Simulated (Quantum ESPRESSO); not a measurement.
WS2, a slab with vacuum:

```
W S
1.0
     3.19000    0.00000    0.00000
    -1.59500    2.76262    0.00000
     0.00000    0.00000   20.00000
W S
1 2
Direct
  0.33333 0.66667 0.50000
  0.66667 0.33333 0.57800
  0.66667 0.33333 0.42200
```

```yaml
Program: Quantum ESPRESSO 7.5
Task: phonons
Functional: LDA
Potentials_or_basis: GBRV 1.5 LDA
Cutoff: 762 eV
Density_cutoff: 6095 eV
k_mesh: 10 × 10 × 1
Occupations: fermi-dirac, width 0.05 eV
Spin: no spin polarisation
Form_of_the_LDA_correlation: PZ81
Mixing_beta: 0.5
Most_SCF_iterations: 120
SCF_threshold: 6e-10 Ry
```

The atoms were relaxed first, and the response was taken there.

```yaml
crystal:
  lattice:
    - [3.19000, 0.00000, 0.00000]
    - [-1.59500, 2.76262, 0.00000]
    - [0.00000, 0.00000, 20.00000]
  atoms:
    - { symbol: W, position: [0.33333, 0.66667, 0.50000] }
    - { symbol: S, position: [0.66667, 0.33333, 0.57697] }
    - { symbol: S, position: [0.66667, 0.33333, 0.42303] }
```

The first run showed a gap, so the response started from a second, tighter run with fixed occupations.

Problem. Which optical modes does the slab have at the zone centre, and which show in infrared and Raman spectra?

Solution. The optical modes are E'' + E' + A'1 + A''2. Infrared active: E' + A''2. Raman active: E'' + E' + A'1.

Optical modes at Γ, degenerate ones joined, polar ones without the macroscopic field:
| cm⁻¹ | components | symmetry | active in | IR intensity, summed ((D/Å)²/amu) |
| --- | --- | --- | --- | --- |
| 294 | 2 | E'' | Raman | 0.00 |
| 352 | 2 | E' | IR and Raman | 0.38 |
| 418 | 1 | A'1 | Raman | 0.00 |
| 433 | 1 | A''2 | IR | 0.00 |

Born effective charge tensors (e):
atom 1, W
```
-0.62  0.00  0.00
 0.00 -0.62  0.00
 0.00  0.00 -0.09
```
atom 2, S
```
0.32 0.00 0.00
0.00 0.32 0.00
0.00 0.00 0.04
```
atom 3, S
```
0.32 0.00 0.00
0.00 0.32 0.00
0.00 0.00 0.04
```

Electronic dielectric tensor:
```
4.94 0.00 0.00
0.00 4.94 0.00
0.00 0.00 1.34
```

Static dielectric tensor, electrons and zone-centre modes:
```
4.96 0.00 0.00
0.00 4.96 0.00
0.00 0.00 1.34
```

Caveat: the mesh is thin for the dielectric tensor, Born charges and intensities, which usually come out too large; on a mesh that holds Γ this program's dielectric tensor can be off by some percent beyond the error of the mesh; spin-orbit coupling is left out, which moves the levels of the heavy elements.

Time and hardware: the LDA phonon run behind this took 50 min (wall time) on one thread of AMD EPYC 7R43 (Zen 3). The host was shared with other jobs, which can slow a run.
